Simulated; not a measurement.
**Kick test of a cell of SiGe3O8**

The cell was found from a structure generator's guess, not taken from experiment.

These are results of an electronic-structure code, DFT PBE, scalar-relativistic, plane waves, PAW, not measurements. Settings: cutoff 420 eV, Γ-centred mesh 6×6×6 on the computed 12-atom cell, Gaussian smearing of 0.02 eV; no spin polarisation.

The cell below (12 atoms, space group C2/m (No. 12)) is relaxed within its symmetry.

```cif
data_structure
_symmetry_space_group_name_H-M 'P 1'
_symmetry_Int_Tables_number 1
_cell_length_a 5.2562
_cell_length_b 5.2562
_cell_length_c 4.4296
_cell_angle_alpha 90.172
_cell_angle_beta 90.172
_cell_angle_gamma 65.745
_cell_volume 111.58
loop_
_atom_site_label
_atom_site_type_symbol
_atom_site_fract_x
_atom_site_fract_y
_atom_site_fract_z
_atom_site_occupancy
Si1 Si 0.00000 0.00000 0.00000 1
Ge1 Ge 0.50000 0.50000 0.00000 1
Ge2 Ge 0.50000 0.00000 0.50000 1
Ge3 Ge 0.00000 0.50000 0.50000 1
O1 O 0.84785 0.84785 0.70681 1
O2 O 0.35094 0.35094 0.68523 1
O3 O 0.64906 0.64906 0.31477 1
O4 O 0.15215 0.15215 0.29319 1
O5 O 0.33170 0.85723 0.81232 1
O6 O 0.85723 0.33170 0.81232 1
O7 O 0.66830 0.14277 0.18768 1
O8 O 0.14277 0.66830 0.18768 1
```

For the test it was strained at random (σ = 1.5 % a component), the atoms were moved at random (σ = 0.15 Å), and all was relaxed again on a coarse 4×4×4 mesh (in the run’s order of axes) with 0.10 eV smearing, with no symmetry imposed.

Question: Does it come back?

Answer: It returns, within 1 meV/atom of the unmoved cell on that mesh and with the same symmetry when read at 0.1 Å. So it is stable against the distortions that fit this cell and that this random move excites. Modes that don't fit the cell aren't tested.

Wall-clock times with 12 atoms in the input, where recorded: PBE single point, 11 s; PBE cell relaxation (2 runs), 70 s to 4.6 min each. They ran on one thread of Arm Neoverse V1. Launch command: `dft run input.yaml --threads 1 --pin off --max-ram 2560MiB --backend cpu --events-out ev --progress --plain --runs-dir out`. Each time covers all that its run computed. The hosts were shared with other jobs. The program was a development build.
